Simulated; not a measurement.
RaGe3 in the AuCu3-type structure

Level of theory: DFT, PBE, scalar-relativistic, no spin polarisation; plane waves to 600 eV with PAW datasets, Γ-centred 8×8×8 mesh, 0.05 eV Gaussian smearing; PAW files: the program's generated set soft_2.

```xyz
4
Lattice="4.7550 0.0000 0.0000 0.0000 4.7550 0.0000 0.0000 0.0000 4.7550" Properties=species:S:1:pos:R:3 pbc="T T T"
Ra    0.0000    0.0000    0.0000
Ge    0.0000    2.3775    2.3775
Ge    2.3775    2.3775    0.0000
Ge    2.3775    0.0000    2.3775
```

This is a trial structure made by placing the elements on a prototype's sites, so it needn't be the stable form.

The geometry was relaxed with PBE and stays fixed; the gap of the first row includes a band path, the others are on their meshes. A negative pressure means that the level wants a smaller cell.

```tsv
level	k-mesh	gap (eV)	P (GPa)	rough cost (core-min)
PBE	8×8×8	metal	0.0	–
PBE with spin–orbit coupling	8×8×8	metal	-0.1	2.1
PBEsol	8×8×8	metal	-2.6	0.4
r²SCAN	8×8×8	metal	-0.2	0.7
```

And under LDA (8×8×8): gap, pressure?

Gap zero (metallic), pressure -3.8 GPa; cost about 23 core-seconds.

**Why the levels differ.**

To first order a pressure P at this geometry moves the equilibrium volume by ΔV/V ≈ P/B0, with B0 = 42 GPa from PBE's equation of state: r²SCAN −0.17/41.7 = −0.4 %, about 26.8 Å³/atom; PBEsol −2.63/41.7 = −6.3 %, about 25.2 Å³/atom; LDA −3.77/41.7 = −9.0 %, about 24.4 Å³/atom (from 26.88). These are estimates, not relaxations, and those over 6 % overshoot where the cell shrinks, since it stiffens.

The pressures rise from LDA over PBEsol to PBE. The gradient terms favour an uneven density and so weaken the binding; PBEsol's are smaller than PBE's, and LDA has none.

Pressures are a third of the stress tensor's trace; costs are rough, on shared cores.
